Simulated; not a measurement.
YAlSe3: competing structures

Computed with DFT PBE, scalar-relativistic, plane waves, PAW. All cells share a 420 eV cutoff and Γ-centred k meshes spaced at most about 0.3 Å⁻¹ (about 0.25 or finer for metals, 2π included). No spin polarisation.

Energies over the elements count from the elements' standard structures at the same level, with no fitted energy shifts.

Temperature and zero-point effects are left out. Only the structures computed here compete, so a lower one can exist. The zero gap of Pm-3m at 23.4 Å³/atom, Pm-3m at 33.1 Å³/atom, P4/mmm may come from the functional, which often closes small gaps. The reference form of Se is held partly by dispersion forces, which this level lacks.

Invented guesses were relaxed alike, and ends that match in structure were merged. ΔE counts from the first row. Coordination counts Se atoms around Al and Y (those within 1.25 times the shortest such distance or 1.15 times the sum of covalent radii; the shortest distance is added where it is long for a bond). The ends were matched against large subsets of the Crystallography Open Database and the Materials Project, so a missing match doesn't prove that a structure is unreported.

```
#          reached from               type and space group  atoms  Å³/atom           coordination  ΔE (meV/atom)  gap on mesh (eV)  in databases
1  CsPbBr3 type (Pm-3m)  cubic perovskite, Pm-3m (No. 221)      5     23.4             Y 12, Al 6              0              0.00      no match
2   ZnFe3C type (Pm-3m)  cubic perovskite, Pm-3m (No. 221)      5     33.1  Y 6, Al 12 from 3.9 Å            459              0.00      no match
3           random cell                   P4/mmm (No. 123)      5     28.0              Y 2, Al 6            511              0.00      no match
```

The lowest: Space group Pm-3m (No. 221), cubic, a = 4.893 Å. Y has 12 Se at 3.46 Å; Al has 6 Se at 2.45 Å; Se is surrounded by 2 Al at 2.45 Å, 4 Y at 3.46 Å and 8 Se at 3.46 Å. Its energy over the elements is −0.80 eV/atom. Whether it is stable depends on the other phases of the system, which aren't compared here. An observed structure of this formula, if there is one, may be missing.

```
CELL_PARAMETERS angstrom
4.89294 0.00000 0.00000
0.00000 4.89294 0.00000
0.00000 0.00000 4.89294
ATOMIC_POSITIONS crystal
Y 0.00000 0.00000 0.00000
Al 0.50000 0.50000 0.50000
Se 0.00000 0.50000 0.50000
Se 0.50000 0.00000 0.50000
Se 0.50000 0.50000 0.00000
```

The second: Space group Pm-3m (No. 221), cubic, a = 5.493 Å. Around Y lie 6 Se at 2.75 Å; around Al lie 12 Se at 3.88 Å (long contacts); Se has 2 Y at 2.75 Å, 4 Al at 3.88 Å and 8 Se at 3.88 Å. Counting Se atoms around Al and Y, the first has Y 12, Al 6 and the second has Y 6, Al 12 from 3.9 Å. Cells relaxed within their symmetry can be saddle points.

```xyz
5
Lattice="5.4929 0.0000 0.0000 0.0000 5.4929 0.0000 0.0000 0.0000 5.4929" Properties=species:S:1:pos:R:3 pbc="T T T"
Y     2.7464    2.7464    2.7464
Al    0.0000    0.0000    0.0000
Se    2.7464    0.0000    2.7464
Se    0.0000    2.7464    2.7464
Se    2.7464    2.7464    0.0000
```

Some types were kept out of the candidates beforehand, so the set may lack a known form.
